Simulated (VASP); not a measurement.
From an unnamed-code input to VASP: BAs (distorted rocksalt)

Unnamed-code input

```yaml
crystal:
  lattice:
    - [0.0126, 2.3322, 2.3323]
    - [2.2821, 0.0162, 2.3287]
    - [2.2896, 2.336, 0.0088]
  atoms:
    - { symbol: B, position: [0.001, 0.002, 0.0096] }
    - { symbol: As, position: [0.492, 0.4904, 0.4865] }
kpoints:
  mp_grid: { grid: [8, 8, 8] }
hamiltonian:
  xc: pbe
scf:
  occupations: { method: fermi_dirac, width: 0.02 }
  n_extra_bands: 4
output:
  forces: true
  stress: true
  eigenvalues: true
```

**Question.** Which VASP files do the same job?

**Answer.** 

INCAR

```
LREAL = .FALSE.
GGA = PE
PREC = Accurate
IBRION = -1
ENCUT = 520
ISIF = 2
LWAVE = .FALSE.
NSW = 0
NELM = 120
SIGMA = 0.02
ISMEAR = -1
LCHARG = .FALSE.
NBANDS = 11
EDIFF = 1E-7
LASPH = .TRUE.
```

KPOINTS

```
KPOINTS created by Atomic Simulation Environment
0
Gamma
8 8 8
0 0 0
```

POSCAR

```
B  As
 1.0000000000000000
     0.0126000000000000    2.3321999999999998    2.3323000000000000
     2.2820999999999998    0.0162000000000000    2.3287000000000000
     2.2896000000000001    2.3359999999999999    0.0088000000000000
 B   As
   1   1
Cartesian
  0.0265569600000000  0.0247902000000000  0.0070741800000000
  2.2392314399999997  2.2918508799999997  2.2937672800000000
```

VASP ran with the recommended PBE PAW datasets (8 valence electrons in the cell). Other inputs would serve too.

|  | unnamed code | VASP |
| --- | --- | --- |
| gap between bands v and c on the k mesh | -5.04 eV (bands overlap: a metal) | -5.04 eV (bands overlap: a metal) |
| least direct gap on the k mesh | 0.19 eV | 0.19 eV |
| pressure | 1.0 GPa | 1.4 GPa |
| largest force | 0.12 eV/Å | 0.11 eV/Å |

Each program uses its own PAW datasets. VASP's cell holds 8 valence electrons and the unnamed code's 18. The unnamed code's stress includes a Pulay correction; VASP's doesn't.

Timing: the PBE single point behind this (2 atoms in its input) needed 50 s of wall time on one MPI rank of Intel Xeon Platinum 8488C. Launch command: `mpirun -np 1 vasp_std`. The host was shared with other jobs.
